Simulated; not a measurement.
# TiRu: a single-point run

Aim: a sound single-point run of TiRu. The structure is shown as the input types it.

Computed with an electronic-structure code (DFT, PBE, PAW with the program's default frozen-core files, scalar-relativistic, unless a step's input says otherwise).

1 further run of the same task is left out (it didn't finish).

## 1. The structure to begin with

Symmetry: Pm-3m, No. 221, cubic system. The conventional cell has a = 2.350 Å, b = 2.350 Å, c = 2.350 Å, α = 90.00°, β = 90.00°, γ = 90.00°. Ti (site symmetry m-3m) has 8 Ru at 2.04 Å as nearest neighbours. Ru (site symmetry m-3m) has 8 Ti at 2.04 Å as nearest neighbours.

Structure file:

```cif
data_structure
_symmetry_space_group_name_H-M 'Pm-3m'
_symmetry_Int_Tables_number 221
_cell_length_a 2.3503
_cell_length_b 2.3503
_cell_length_c 2.3503
_cell_angle_alpha 90.000
_cell_angle_beta 90.000
_cell_angle_gamma 90.000
_cell_volume 12.98
loop_
_atom_site_label
_atom_site_type_symbol
_atom_site_symmetry_multiplicity
_atom_site_Wyckoff_symbol
_atom_site_fract_x
_atom_site_fract_y
_atom_site_fract_z
_atom_site_occupancy
Ti1 Ti 1 b 0.50000 0.50000 0.50000 1
Ru1 Ru 1 a 0.00000 0.00000 0.00000 1
```

## 2. Running it

The input, input.yaml:

```yaml
crystal:
  lattice:
    - [2.3502710292, 0.0, 0.0]
    - [0.0, 2.3502710292, 0.0]
    - [0.0, 0.0, 2.3502710292]
  atoms:
    - { symbol: Ti, position: [0.5, 0.5, 0.5] }
    - { symbol: Ru, position: [0.0, 0.0, 0.0] }
kpoints:
  mp_grid: { grid: [12, 12, 12] }
  band_path:
    path:
      - [0.0, 0.0, 0.0]
      - [0.0, 0.5, 0.0]
      - [0.5, 0.5, 0.0]
      - [0.0, 0.0, 0.0]
      - [0.5, 0.5, 0.5]
      - [0.0, 0.5, 0.0]
      - [0.5, 0.5, 0.5]
      - [0.5, 0.5, 0.0]
    npoints: 6
scf:
  occupations: { method: fixed }
  max_iter: 100
hamiltonian:
  xc: pbe
  pseudopotentials: { kind: paw }
output:
  forces: true
  stress: true
  eigenvalues: true
  efg: { contact_densities: true }
  populations: true
```

Started as:

```
$ dft run input.yaml --threads 1 --pin off --max-ram 2048MiB --backend cpu --events-out ev --progress --plain --runs-dir out
```

Q: Will this input give a usable result? If not, why, and what should change?

The program finished normally, with warnings (band overlap at count, gradients without spin orbit, metallic iterate). It gives a pressure of 889 GPa, which is large; a structure far from rest gives such values too, whatever the setting.

The suspect setting: scf.occupations.method is fixed; scf.occupations.width is missing. The risk: fixed occupations where they can't hold. The run converged, but that does not make its result sound.

To check: set scf.occupations.method to fermi_dirac and scf.occupations.width to 0.05.

Run times: of two timed runs behind this (inputs of 2 atoms), the shorter took 4.5 s of wall time and the longer 5.7 s, on one thread of Arm Neoverse V1. The hosts were shared with other jobs. The program was a development build.
